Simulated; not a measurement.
# LiP3: competing structures

All numbers below come from DFT PBE, scalar-relativistic, plane waves, PAW. All cells share a 420 eV cutoff and Γ-centred k meshes spaced at most about 0.3 Å⁻¹ (about 0.25 or finer for metals, 2π included). No spin polarisation.

Formation energies are uncorrected and refer to the elements' standard structures at the same level. The references include black phosphorus.

All energies are static (0 K, no zero-point motion). Only the structures computed here compete, so a lower one can exist. Kohn–Sham gaps at this level usually fall short of measured ones. The reference form of P is held partly by dispersion forces, which this level lacks.

Invented guesses were relaxed alike, and ends that match in structure were merged. ΔE counts from the first row. Coordination counts P atoms around Li (those within 1.25 times the shortest such distance or 1.15 times the sum of covalent radii, 1.27 where that leaves under three; a plus sign parts nearer from farther groups; a slash parts the counts of unlike sites). The ends were matched against large subsets of the Crystallography Open Database and the Materials Project, so a missing match doesn't prove that a structure is unreported.

```csv
#,reached from,type and space group,atoms,Å³/atom,coordination,ΔE (meV/atom),gap on mesh (eV),in databases
1,random cell with space group Fdd2,I-42d (No. 122),8,19.0,Li 4,0,0.77,no match
2,"Li between graphite sheets, stage 1, changed on relaxing",P6_3/mmc (No. 194),16,17.6,Li 6/12,92,0.00,no match
3,anti-Na3As type (P6_3/mmc),"anti-Na3As, P6_3/mmc (No. 194)",8,15.3,Li 3+8,534,0.00,no match
4,anti-Li3N type (P6/mmm),"anti-Li3N, P6/mmm (No. 191)",4,17.4,Li 2+6,973,0.00,no match
```

The lowest: Space group I-42d (No. 122), tetragonal, a = 5.879 Å, c = 8.783 Å. Around Li lie 4 P at 2.53 Å; around P on a site of symmetry 2 lie 2 P at 2.19 Å and 2 Li at 2.53 Å; P on a site of symmetry -4 has 4 P at 2.19 Å. Its energy over the elements is −0.225 eV/atom. A negative formation energy is needed for stability but isn't enough: competing phases decide. An observed structure of this formula, if there is one, may be missing.

```yaml
crystal:
  lattice:
    - [-2.93959, 2.93959, 4.39125]
    - [2.93959, -2.93959, 4.39125]
    - [2.93959, 2.93959, -4.39125]
  atoms:
    - { symbol: Li, position: [0.00000, 0.00000, 0.00000] }
    - { symbol: Li, position: [0.75000, 0.25000, 0.50000] }
    - { symbol: P, position: [0.17086, 0.62500, 0.04586] }
    - { symbol: P, position: [0.57914, 0.12500, 0.95414] }
    - { symbol: P, position: [0.37500, 0.42086, 0.54586] }
    - { symbol: P, position: [0.87500, 0.82914, 0.45414] }
    - { symbol: P, position: [0.50000, 0.50000, 0.00000] }
    - { symbol: P, position: [0.25000, 0.75000, 0.50000] }
```

The second: Space group P6_3/mmc (No. 194), hexagonal, a = 7.895 Å, c = 5.226 Å. Li on its first site is surrounded by 6 P at 2.60 Å, 2 Li at 2.61 Å and 6 P at 2.79 Å; Li on its second site is surrounded by 6 P at 2.67 Å; around P lie 1 P at 2.24 Å, 2 P at 2.38 Å and 3 Li at 2.60–2.79 Å. Counting P atoms around Li, the first has Li 4 and the second has Li 6/12. The first holds P–P bonds in all directions (shortest 2.19 Å); the second holds P–P chains (shortest 2.24 Å). Cells relaxed within their symmetry can be saddle points. Some types were kept out of the candidates beforehand, so the set may lack a known form.
